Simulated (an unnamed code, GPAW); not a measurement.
Cd2SeS: PBE in single-zeta orbitals, run from Python

These are simulated results from GPAW 26.7.0, not measurements. The cell was built from a prototype and was relaxed with r2SCAN in plane waves (unnamed code). It may be hypothetical. All runs are without spin polarisation.

It is trigonal, R3m (No. 160); a = 4.245 Å, c = 20.827 Å in the conventional setting, 27.09 Å³ an atom. S is surrounded by 4 Cd at 2.54–2.57 Å; Se is surrounded by 4 Cd at 2.63–2.66 Å; Cd is surrounded by 3 S at 2.57 Å and 1 Se at 2.66 Å; Cd is surrounded by 1 S at 2.54 Å and 3 Se at 2.63 Å.

The basis is minimal: single zeta, one radial function for each shell that the log's basis lists. It describes the filled bands fairly and the empty ones poorly.

The script, run.py:

```python
import json
from ase import Atoms
from gpaw import GPAW, PW, FermiDirac

atoms = Atoms(['S', 'Se', 'Cd', 'Cd'],
              cell=[[2.122588, 1.225477, 6.942377], [-2.122588, 1.225477, 6.942377], [-0.0, -2.450953, 6.942377]],
              scaled_positions=[[-0.000685, -0.000685, -0.000685], [0.500864, 0.500864, 0.500864], [0.628381, 0.628381, 0.628381], [0.12144, 0.12144, 0.12144]],
              pbc=True)
calc = GPAW(mode='lcao', basis='sz(dzp)', h=0.2, xc='PBE', kpts={'size': (4, 4, 4), 'gamma': True},
            occupations=FermiDirac(0.02), maxiter=100, legacy_gpaw=True, txt='gpaw.txt')
atoms.calc = calc
res = {'energy': atoms.get_potential_energy(force_consistent=True)}
res['electrons'] = calc.get_number_of_electrons()
res['k'] = calc.get_ibz_k_points().tolist()
res['levels'] = [calc.get_eigenvalues(kpt=i).tolist() for i in range(len(res['k']))]
points = [[0.0, 0.0, 0.0], [-0.5, -0.5, -0.5], [-0.5, -0.18744, -0.81256], [-0.18744, 0.18744, -0.5], [0.0, 0.0, -0.5], [0.0, 0.34372, -0.34372], [-0.34372, 0.0, -0.65628], [-0.5, 0.0, -0.5]]
bands = calc.fixed_density(kpts=points, symmetry='off', txt='bands.txt')
res['points'] = [bands.get_eigenvalues(kpt=i).tolist() for i in range(len(points))]
json.dump(res, open('results.json', 'w'))
print('free energy (eV):', round(res['energy'], 5))
```

Command: `python run.py`.

The log gpaw.txt, trimmed of paths, versions and times, then the last line on the terminal. An iter line gives the energy in eV and the logarithms of the changes of orbitals (plane waves alone) and density (c: converged):

```
___ ___ ___ _ _ _
 |   |   |_  | | | |

 | | | | | . | | | |

 |__ |  _|___|_____|  26.7.0
 |___|_|

Input parameters:
  basis: sz(dzp)
  h: 0.2
  kpts: {gamma: True,
         size: (4, 4, 4)}
  maxiter: 100
  mode: lcao
  occupations: {fixmagmom: False,
                name: fermi-dirac,
                width: 0.02}
  xc: PBE

System changes: positions, numbers, cell, pbc, initial_charges, initial_magmoms

Initialize ...

species:
  S:
    name:    Sulfur
    Z:       16.0
    valence: 6
    core:    10
    charge:  0.0  # [|e|]
    compensation charges:
      type: gauss
      rc: 0.24  # [Å]
      lmax: 2
    cutoffs:
      filter: 1.77  # [Å]
      core: 1.66  # [Å]
    projectors
    | kind |    occ | energy [eV] | rcut [Å] |

    |------|--------|-------------|----------|

    |   3s |  2.000 |     -17.254 |    0.974 |

    |   3p |  4.000 |      -7.008 |    0.979 |

    |    s |        |       9.957 |    0.974 |

    |    p |        |      20.203 |    0.979 |

    |    d |        |       0.000 |    0.900 |

    LCAO basis set for S:
      Name: sz(dzp)
      Number of radial functions: 2
      Number of spherical harmonics: 4
        l=0, rc=5.5156 Bohr: 3s-sz confined orbital
        l=1, rc=6.9375 Bohr: 3p-sz confined orbital
      Number of RI-basis functions 0

  Se:
    name:    Selenium
    Z:       34.0
    valence: 6
    core:    28
    charge:  0.0  # [|e|]
    compensation charges:
      type: gauss
      rc: 0.27  # [Å]
      lmax: 2
    cutoffs:
      filter: 1.77  # [Å]
      core: 2.67  # [Å]
    projectors
    | kind |    occ | energy [eV] | rcut [Å] |

    |------|--------|-------------|----------|

    |   4s |  2.000 |     -17.277 |    0.847 |

    |   4p |  4.000 |      -6.512 |    1.005 |

    |    s |        |       9.935 |    0.847 |

    |    p |        |      20.699 |    1.005 |

    |    d |        |       0.000 |    0.847 |

    LCAO basis set for Se:
      Name: sz(dzp)
      Number of radial functions: 2
      Number of spherical harmonics: 4
        l=0, rc=5.7344 Bohr: 4s-sz confined orbital
        l=1, rc=7.2656 Bohr: 4p-sz confined orbital
      Number of RI-basis functions 0

  Cd:
    name:    Cadmium
    Z:       48.0
    valence: 12
    core:    36
    charge:  0.0  # [|e|]
    compensation charges:
      type: gauss
      rc: 0.38  # [Å]
      lmax: 2
    cutoffs:
      filter: 2.12  # [Å]
      core: 2.62  # [Å]
    projectors
    | kind |    occ | energy [eV] | rcut [Å] |

    |------|--------|-------------|----------|

    |   5s |  2.000 |      -5.655 |    1.191 |

    |   5p |  0.000 |      -1.186 |    1.228 |

    |   4d | 10.000 |     -11.739 |    1.164 |

    |    s |        |      21.556 |    1.191 |

    |    p |        |      26.026 |    1.228 |

    |    d |        |      15.473 |    1.164 |

    LCAO basis set for Cd:
      Name: sz(dzp)
      Number of radial functions: 3
      Number of spherical harmonics: 9
        l=0, rc=8.5781 Bohr: 5s-sz confined orbital
        l=1, rc=12.6406 Bohr: 5p-sz confined orbital
        l=2, rc=4.9062 Bohr: 4d-sz confined orbital
      Number of RI-basis functions 0

Reference energy: -381307.388701  # eV

Spin-paired calculation

Convergence criteria:
 Maximum [total energy] change in last 3 cyles: 0.0005 eV / valence electron
 Maximum integral of absolute [dens]ity change: 0.0001 electrons / valence electron
 Maximum integral of absolute [eigenst]ate change: 4e-08 eV^2 / valence electron
 Maximum number of scf [iter]ations: 100
 (Square brackets indicate name in SCF output, whereas a 'c' in
 the SCF output indicates the quantity has converged.)

Symmetries present (total): 2

  ( 1  0  0)  ( 0  1  0)
  ( 0  1  0)  ( 1  0  0)
  ( 0  0  1)  ( 0  0  1)

64 k-points: 4 x 4 x 4 Monkhorst-Pack grid + [1/8,1/8,1/8]
24 k-points in the irreducible part of the Brillouin zone
       k-points in crystal coordinates                weights
   0:     0.00000000    0.00000000    0.00000000          1/64
   1:     0.00000000    0.00000000    0.25000000          2/64
   2:     0.00000000    0.00000000    0.50000000          1/64
   3:     0.25000000   -0.25000000    0.00000000          2/64
   4:     0.25000000   -0.25000000    0.25000000          4/64
   5:     0.25000000   -0.25000000    0.50000000          2/64
   6:     0.25000000    0.00000000   -0.25000000          4/64
   7:     0.25000000    0.00000000    0.00000000          4/64
   8:     0.25000000    0.00000000    0.25000000          4/64
   9:     0.25000000    0.00000000    0.50000000          4/64
          ...
  23:     0.50000000    0.50000000    0.50000000          1/64

Wave functions: LCAO
  Diagonalizer: Serial LAPACK
  Atomic Correction: dense with blas
  Data-type: complex

Occupation numbers: Fermi-Dirac:
  width: 0.0200  # eV

Eigensolver
   LCAO using direct dense diagonalizer

Densities:
  Coarse grid: 20*20*20 grid
  Fine grid: 40*40*40 grid
  Total Charge: 0.000000

Density mixing:
  Method: separate
  Backend: msr1
  Linear mixing parameter: 0.05
  old densities: 10
  Width of damping distribution: 1.1
  Damping of long wavelength oscillations: 20

Hamiltonian:
  XC and Coulomb potentials evaluated on a 40*40*40 grid
  Using the PBE Exchange-Correlation functional
  Interpolation: tri-quintic (5. degree polynomial)
  Poisson solver: FastPoissonSolver using
    Stencil: 12*3+1=37 point O(h^6) finite-difference Laplacian
    FFT axes: [np.int64(0), np.int64(1), np.int64(2)]
    FST axes: []

XC parameters: PBE with 2 nearest neighbor stencil

Total number of cores used: 1

Number of atoms: 4
Number of atomic orbitals: 26
Number of bands in calculation: 26
Number of valence electrons: 36
Bands to converge: occupied
Positions:
   0 S     -0.000000   -0.000000   -0.014267    ( 0.0000,  0.0000,  0.0000)
   1 Se     0.000000    0.000001   10.431560    ( 0.0000,  0.0000,  0.0000)
   2 Cd     0.000000    0.000001   13.087373    ( 0.0000,  0.0000,  0.0000)
   3 Cd    -0.000000    0.000000    2.529247    ( 0.0000,  0.0000,  0.0000)

Unit cell:
           periodic     x           y           z      points  spacing
  1. axis:    yes    2.122588    1.225477    6.942377    20     0.1810
  2. axis:    yes   -2.122588    1.225477    6.942377    20     0.1810
  3. axis:    yes   -0.000000   -2.450953    6.942377    20     0.1810

  Lengths:   7.362321   7.362321   7.362321
  Angles:   33.512913  33.512913  33.512915

Effective grid spacing dv^(1/3) = 0.2384

iter:   1    -7.663056        c
iter:   2    -7.625046        c -1.26
iter:   3    -7.440413        c -1.29
iter:   4    -7.436044        c -2.06
iter:   5    -7.435607c       c -2.66
iter:   6    -7.435592c       c -3.66
iter:   7    -7.435587c       c -4.00
iter:   8    -7.435587c       c -4.85c

Converged after 8 iterations.

Energy contributions relative to reference atoms: (reference = -381307.388701)

Kinetic:        +74.798445
Potential:      -67.069907
External:        +0.000000
XC:             -18.368575
Entropy (-ST):   -0.000000
Local:           +3.204449
SIC:             +0.000000
--------------------------
Free energy:     -7.435587
Extrapolated:    -7.435587

Showing only first 2 kpts
 Kpt  Band  Eigenvalues  Occupancy
  0    16      3.55194    2.00000
  0    17      3.55194    2.00000
  0    18      4.24123    0.00000
  0    19      6.54044    0.00000

  1    16      2.80420    2.00000
  1    17      2.94674    2.00000
  1    18      6.31868    0.00000
  1    19      8.11848    0.00000

Fermi level: 3.90364

Gap: 0.689 eV
Transition (v -> c):
  (s=0, k=0, n=17, [0.00, 0.00, 0.00]) -> (s=0, k=0, n=18, [0.00, 0.00, 0.00])
No difference between direct/indirect transitions

free energy (eV): -7.43559
```

The gap in the log is over the mesh alone; results.json adds the listed points. PBE in single-zeta orbitals gives a gap of 0.69 eV. On the same cell, plane-wave PBE (unnamed code, 8×8×8 k points and the special points) gives a gap of 0.68 eV and r2SCAN a gap of 1.14 eV; on shared hosts these took about 28 and 75 core-seconds on the 4-atom cell. Semilocal gaps usually lie below measured ones.

The runs are scalar-relativistic, without spin-orbit coupling.
